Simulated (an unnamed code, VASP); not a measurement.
## Mn: VASP beside the unnamed code

File INCAR:

```
PREC = Accurate
ENCUT = 520
EDIFF = 1E-6
ISMEAR = -1
SIGMA = 0.1
LREAL = F
LASPH = T
NELM = 60
ALGO = Normal
ISIF = 2
LWAVE = F
LCHARG = F
GGA = CA
NBANDS = 12
```

The input KPOINTS:

```
Automatic mesh
0
Gamma
  18 18 18
```

Contents of POSCAR:

```
Mn
1.0
   -1.3448268388      1.3448268388      1.3448268388
    1.3448268388     -1.3448268388      1.3448268388
    1.3448268388      1.3448268388     -1.3448268388
Mn
1
Direct
    0.0000000000      0.0000000000      0.0000000000
```

Input for the unnamed code:

```yaml
crystal:
  lattice:
    - [-1.3448268388, 1.3448268388, 1.3448268388]
    - [1.3448268388, -1.3448268388, 1.3448268388]
    - [1.3448268388, 1.3448268388, -1.3448268388]
  atoms:
    - { symbol: Mn, position: [0.0, 0.0, 0.0] }
hamiltonian:
  xc: lda
  pseudopotentials:
    kind: paw
    paw:
      Mn: "pseudopotentials/Mn.paw"
basis:
  ecutwfc: 420
  fft_grid_basis: typed
kpoints:
  mp_grid: { grid: [18, 18, 18], shift: [0, 0, 0] }
magnetization:
  spin_polarized: false
scf:
  occupations: { method: fermi_dirac, width: 0.1 }
  lower_state_search: "off"
output:
  stress: true
```

Alike in both runs: task single point; functional LDA; k mesh 18 × 18 × 18; occupations fermi-dirac, width 0.1 eV; no spin polarisation.

```csv
,VASP,unnamed code
version,VASP 6.6.1,unnamed code
potentials or method,"VASP PAW LDA potentials, release 64 (Mn_pv)","plane waves (420 eV) with PAW, scalar-relativistic"
plane-wave cutoff (eV),520,420
valence electrons in the cell,13,15
```

VASP gave:

| Quantity | Value |
| --- | --- |
| pressure (GPa) | 15.0 |

Question: What did the unnamed code give for the same quantities?

Answer: Pressure (GPa): 14.5.

The two sets of potentials don't hold the same shells in valence. The unnamed code warned: «pseudo_functional_mismatch».

Caveats: so large a pressure means that the cell lies far from this level's equilibrium, or that cutoff or potentials fall short (VASP); the run has no spin polarisation. Spin polarisation is off, so any magnetic state and its effect on volume and gap are missing.
